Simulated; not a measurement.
**Optical constants of BeCdO₂**

Method: DFT PBE, scalar-relativistic, plane waves, PAW. Cutoff 420 eV, 12×12×12 k-points (Γ-centred), Gaussian smearing of 0.01 eV. No spin polarisation.

Equilibrium structure at this level:
```
CELL_PARAMETERS angstrom
1.46437 0.84546 5.18085
-1.46437 0.84546 5.18085
0.00000 -1.69091 5.18085
ATOMIC_POSITIONS crystal
Be 0.00000 0.00000 0.00000
Cd 0.50000 0.50000 0.50000
O 0.72923 0.72923 0.72923
O 0.27077 0.27077 0.27077
```

The cell was built by swapping an element in a database structure (itself possibly hypothetical) and relaxing; it need not be the stable form of this composition.

Independent-particle response (no local fields, no excitons) on a 18×18×18 mesh, broadened by 0.1 eV. Light polarised along y.

**Question.** Tabulate n, κ, the reflectivity and the absorption coefficient against photon energy.

**Answer.**
```csv
E (eV),n,κ,R,α (10⁵ cm⁻¹)
0.2,2.38,0.00,0.17,0.00
0.6,2.39,0.00,0.17,0.00
1.0,2.42,0.00,0.17,0.00
1.4,2.48,0.00,0.18,0.00
1.8,2.65,0.05,0.20,0.09
2.2,2.65,0.26,0.21,0.58
2.6,2.63,0.35,0.21,0.92
3.0,2.71,0.47,0.22,1.43
3.4,2.56,0.91,0.24,3.13
3.8,2.14,0.86,0.19,3.30
4.2,2.07,0.69,0.16,2.93
4.6,1.98,0.62,0.14,2.87
5.0,1.94,0.51,0.13,2.58
5.4,2.01,0.34,0.12,1.87
5.8,2.15,0.31,0.14,1.81
6.2,2.34,0.39,0.17,2.43
6.6,2.33,0.57,0.18,3.80
7.0,2.30,0.62,0.18,4.41
7.4,2.29,0.63,0.18,4.72
7.8,2.40,0.74,0.21,5.87
8.2,2.34,0.88,0.22,7.34
8.6,2.25,1.08,0.23,9.41
9.0,1.98,1.06,0.21,9.68
9.4,1.96,0.83,0.17,7.92
9.8,2.22,0.85,0.20,8.46
10.2,2.27,1.12,0.24,11.59
10.6,2.16,1.36,0.27,14.65
11.0,1.90,1.39,0.27,15.55
11.4,1.81,1.36,0.26,15.66
11.8,1.65,1.27,0.23,15.15
```

**Question.** Where is the highest local maximum of ε₂ between 0.3 and 12 eV?

**Answer.** At 10.6 eV, where ε₂ = 5.9.

**Question.** How do the static value and the gaps compare?

**Answer.** ε₁(0) = 5.65; on the self-consistent k mesh the Kohn–Sham gap is 1.06 eV and the least direct gap 1.72 eV.

The PBE single point behind this (4 atoms in its input) took 3.6 min of wall time on one thread (processor not recorded). The program was a development build.
